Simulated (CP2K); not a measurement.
The system is TiSe.

```
CELL_PARAMETERS angstrom
3.40340 0.00000 0.00000
0.00000 3.40340 0.00000
0.00000 0.00000 3.40340
ATOMIC_POSITIONS crystal
Ti 0.00000 0.00000 0.00000
Se 0.50000 0.50000 0.50000
```

The cell comes from a database or a generator and needn't be the stable form of this composition.

Base run:

| Item | Value |
| --- | --- |
| Program | CP2K 2026.2 |
| Functional | LDA |
| Potentials or basis | POTENTIAL_UZH Ti GTH-PBE-q12, Se GTH-PBE-q6; TZVP-MOLOPT-PBE-GTH basis |
| Density cutoff | 9184 eV |
| k mesh | 8 × 8 × 8 |
| Occupations | fermi-dirac, width 0.05 eV |
| Spin | no spin polarisation |

Its results: band gap on the k mesh none (metal or under the smearing width); pressure -19.1 GPa.

Problem. After a change of settings the same cell gave: band gap on the k mesh none (metal or under the smearing width); pressure -17.2 GPa. Which change was it?
A. functional from LDA to optB88-vdW
B. functional from LDA to BEEF-vdW
C. functional from LDA to PBEsol
D. functional from LDA to HLE16

Solution. C.

PBEsol binds less tightly than LDA, so the same cell stands under more pressure.

Caveats: the potentials were made for another functional, which shifts forces and pressure; the basis of atomic orbitals isn't converged, which shifts pressures, moduli and gaps.

Runs at the PBE level aren't shown here.

Time and hardware: 6 timed runs behind this (inputs of 2 atoms) needed 33 to 80 s of wall time each (median 37 s), on one thread of Arm Neoverse V2. For example: LDA band structure, 33 s; PBEsol band structure, 36 s; optB88-vdW single point, 37 s; BEEF-vdW single point, 37 s; HLE16 single point, 37 s. This isn't a like-for-like benchmark. The hosts were shared, so the times are rough.
